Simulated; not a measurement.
# C, simple cubic: geometry optimisation

Method: DFT, PBE, plane waves (420 eV) with PAW, scalar-relativistic.

k-point mesh 16×16×16, Fermi-Dirac smearing 0.1 eV, no spin polarisation. Cell and atoms relax.

Starting structure:

```
CELL_PARAMETERS angstrom
1.92608 0.00000 0.00000
0.00000 1.92608 0.00000
0.00000 0.00000 1.92608
ATOMIC_POSITIONS crystal
C 0.00000 0.00000 0.00000
```

**Question.** What cell does the relaxation end in?

**Answer.** Pm-3m with a = 1.768 Å; 5.53 Å³ per atom against 7.15 at the start (-22.7 %).

**Question.** How much energy does the relaxation gain?

**Answer.** 292.4 meV per atom.

The PBE relaxation behind this took 8.3 s on one thread (processor not recorded). The program was a development build.
